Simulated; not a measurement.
NiS2, NiSe2, NiTe2: one prototype (3R-MoS2 type), with S, Se, Te on the same site. Each was relaxed with r2SCAN+rVV10 in a plane-wave code, and the gaps are read on those cells (d direct, i indirect). No spin polarisation and no zero-point or thermal terms; whether a cell exists isn't addressed.

```csv
compound,a (Å),c (Å),"gap, PBE (eV)","gap, r2SCAN (eV)"
NiS2,3.451,14.752,none (overlap 0.58),none (overlap 0.47)
NiSe2,3.475,16.284,none (overlap 1.40),none (overlap 1.42)
NiTe2,3.716,17.971,none (overlap 1.78),none (overlap 1.72)
```

From NiS2 to NiSe2, a changes by +0.024 Å. From NiSe2 to NiTe2, a changes by +0.241 Å.

The runs are scalar-relativistic, without spin-orbit coupling.

Where bands overlap the cell is a metal at that level, and these k meshes limit energies, forces and stress.

Cost: 12 timed runs behind this (inputs of 3 atoms) needed 4.9 s to 5.4 min of wall time each (median 43 s), on 2 threads of Arm Neoverse V1 or Intel Xeon at 2.5 GHz (Skylake/Cascade Lake). The hosts were shared, and the program was a development build.
